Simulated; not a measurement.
The computed numbers are results of PBE, scalar-relativistic (no spin polarisation) in a plane-wave PAW code at 420 eV, 8×8×8 k-mesh, Gaussian smearing of 0.05 eV; PAW files: the program's generated set soft_2.

A crystal of composition XMg3, relaxed at this level of theory, gives this pattern between 10° and 80°.

Cu Kα1 powder pattern (kinematic, no thermal factors).
```
2θ (°)  relative intensity
 20.47                  60
 23.68                  32
 33.74                 100
 39.79                  33
 41.64                  10
 48.46                  18
 53.13                  14
 54.62                  13
 60.35                  36
 64.43                  11
 70.95                  11
 74.74                  11
 75.99                   6
```

Question: Which lattice and cell does the pattern come from?

Answer: Cubic, space group Fm-3m (No. 225), a = 7.508 Å, b = 7.508 Å, c = 7.508 Å, α = 90.00°, β = 90.00°, γ = 90.00°. The line positions fix the lattice at most, not the space group, and lines under 1 % of the strongest aren't listed; this is the group of the computed cell.

The calculation on XMg3, where X is one element, gave:

```json
{
  "Band gap": "zero (metallic)",
  "Density of states at the Fermi level": "0.57 states/(eV·atom)",
  "Bader charges": "X 0.39; Mg 0.59, -0.49 e",
  "f electrons (orthogonalised atomic orbitals)": "X 0.15",
  "Formation energy from the elements (0 K, uncorrected)": "-0.13 eV/atom",
  "Bulk modulus (Birch–Murnaghan)": "37 GPa",
  "Pressure derivative B0′": "3.7"
}
```

Sites: X on 4a, Mg on 4b, Mg on 8c.

Question: Which element is X?
A. Ba
B. La
C. Cs
D. Ce

Answer: B. X is La, so the compound is LaMg3.

The compound is reported in the structure type of the start.

Spin–orbit coupling, which matters for such heavy elements, is left out.

Run times: 8 of the runs behind this (PBE single point; inputs of 4 atoms) needed 2.7 to 37 s of wall time each (median 3.3 s), on 2 threads of Intel Xeon Platinum 8259CL (Skylake/Cascade Lake). Launch command: `dft run input.yaml --threads 2 --pin off --max-ram 2662MiB --backend cpu --events-out ev --progress --plain --runs-dir out`. The hosts were shared, so the times are rough. The program was a development build.
